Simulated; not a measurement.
# VO2 (P4_2/mnm): from the first guess to the electronic structure

Computed with an electronic-structure code (DFT PBE+U (U_eff = 3.2 eV on V 3d), scalar-relativistic, plane waves, PAW, unless a step's input says otherwise).

## 1. The structure to begin with

The structure is tetragonal, space group P4_2/mnm (No. 136). The conventional cell has a = 4.530 Å, b = 4.530 Å, c = 2.869 Å, α = 90.00°, β = 90.00°, γ = 90.00°. V (site symmetry mmm) has 6 O at 1.90 to 1.95 Å as nearest neighbours. Around O (site symmetry m2m) lie 3 V at 1.90 to 1.95 Å.

Structure file:

```cif
data_structure
_symmetry_space_group_name_H-M 'P 1'
_symmetry_Int_Tables_number 1
_cell_length_a 4.5300
_cell_length_b 4.5300
_cell_length_c 2.8690
_cell_angle_alpha 90.000
_cell_angle_beta 90.000
_cell_angle_gamma 90.000
_cell_volume 58.87
loop_
_atom_site_label
_atom_site_type_symbol
_atom_site_fract_x
_atom_site_fract_y
_atom_site_fract_z
_atom_site_occupancy
V1 V 0.00000 0.00000 0.00000 1
V2 V 0.50000 0.50000 0.50000 1
O1 O 0.30500 0.30500 0.00000 1
O2 O 0.19500 0.80500 0.50000 1
O3 O 0.69500 0.69500 0.00000 1
O4 O 0.80500 0.19500 0.50000 1
```

The moments start at V 1.00 μB.

## 2. Seeding the open shells on a coarse mesh

input.yaml

```yaml
crystal:
  lattice:
    - [4.53, 0.0, 0.0]
    - [0.0, 4.53, 0.0]
    - [0.0, 0.0, 2.869]
  atoms:
    - { symbol: V, position: [0.0, 0.0, 0.0], spin: 1.0 }
    - { symbol: V, position: [0.5, 0.5, 0.5], spin: 1.0 }
    - { symbol: O, position: [0.305, 0.305, 0.0] }
    - { symbol: O, position: [0.195, 0.805, 0.5] }
    - { symbol: O, position: [0.695, 0.695, 0.0] }
    - { symbol: O, position: [0.805, 0.195, 0.5] }
basis:
  ecutwfc: 420
  ecutrho_ratio: 4
kpoints:
  mp_grid: { grid: [3, 3, 5] }
hamiltonian:
  xc: pbe
  hubbard: { sites: [{ species: V, l: d, u_eff: 3.25 }] }
scf:
  occupations: { method: gaussian, width: 0.05 }
output:
  forces: true
  stress: true
  eigenvalues: true
  populations: true
  hubbard: { sites: [{ species: V, l: d }] }
magnetization:
  spin_polarized: true
```

The run is started by

```
$ dft run input.yaml --threads 4 --pin off --max-ram 10240MiB --backend cpu --events-out ev --progress --plain --runs-dir out
```

Q: Estimate wall time and peak memory on 4 threads of Intel Xeon 6975P-C (Granite Rapids), shared host.

About 18 s, with a peak of 0.59 GiB.
